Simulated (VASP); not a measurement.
# Pt: molecular dynamics with a thermostat, by thermostat

Pt, Fm-3m (no. 225), 12 atoms in the cell. LDA, molecular dynamics; PAW potentials Pt (LDA set).

| Thermostat | Mean temperature (K) | Rise of the mean potential energy above the start (meV/atom) | Electronic steps per ionic step after the first |
|---|---|---|---|
| none (NVE) | 610 | 71.3 | 4.0 |
| velocity scaling every step | 1200 | 145.9 | 4.1 |
| Nose-Hoover, SMASS 1 | 1169 | 162.3 | 4.2 |
| Nose-Hoover, SMASS 0.1 | 1196 | 167.6 | 4.1 |
| Andersen, probability 0.05 | 1222 | 172.7 | 5.9 |
| Andersen, probability 0.01 | 894 | 117.5 | 4.6 |
| Langevin, friction 1/ps | 988 | 93.0 | 4.9 |
| Langevin, friction 5/ps | 1182 | 133.8 | 6.1 |
| Nose-Hoover chain of 1, period 40 steps | 1701 | 221.4 | 4.3 |
| Nose-Hoover chain of 3, period 20 steps | 1209 | 147.6 | 4.0 |
| CSVR, period 100 steps | 1039 | 123.3 | 4.0 |

Limits: 628 fs of 12 atoms are too short for converged averages; the cell is only 4.5 Å across, so each atom moves in step with near copies of itself.

## Input of the first row

INCAR:
```
SYSTEM = Pt
  GGA = CA
  PREC = Normal
  ENCUT = 230
  EDIFF = 1E-5
  NELMIN = 4
  NELM = 60
  ALGO = Fast
  LREAL = Auto
  LASPH = .TRUE.
  ISMEAR = -1
  SIGMA = 0.103
  ISYM = 0
  LWAVE = .FALSE.
  LCHARG = .FALSE.
  IBRION = 0
  NSW = 157
  POTIM = 4.0
  TEBEG = 1200
  TEEND = 1200
  ISIF = 2
  RANDOM_SEED = 141605 0 0
  MDALGO = 1
  ANDERSEN_PROB = 0.0
  KPAR = 8
```

KPOINTS:
```
k-points
0
Gamma
  3 3 2
```

POSCAR:
```
Pt
1.0
    0.0000000000      3.9218000000      3.9218000000
    3.9218000000      0.0000000000      3.9218000000
    5.8827000000      5.8827000000      0.0000000000
Pt
12
Direct
    0.0000000000      0.0000000000      0.0000000000
    0.0000000000      0.0000000000      0.3333333333
    0.0000000000      0.0000000000      0.6666666667
    0.0000000000      0.5000000000      0.0000000000
    0.0000000000      0.5000000000      0.3333333333
    0.0000000000      0.5000000000      0.6666666667
    0.5000000000      0.0000000000      0.0000000000
    0.5000000000      0.0000000000      0.3333333333
    0.5000000000      0.0000000000      0.6666666667
    0.5000000000      0.5000000000      0.0000000000
    0.5000000000      0.5000000000      0.3333333333
    0.5000000000      0.5000000000      0.6666666667
```

Commands:
```
cat potpaw_LDA.64/Pt/POTCAR > POTCAR
mpirun -np 8 vasp_std > vasp.out
```

Changes of the last row against the first:
```
- MDALGO = 1
- ANDERSEN_PROB = 0.0
+ MDALGO = 5
+ CSVR_PERIOD = 100
```

VASP 6.6.1 took 737 s on 8 cores (Intel Xeon Platinum 8175M @ 2.50GHz (Skylake/Cascade Lake)), a shared host.
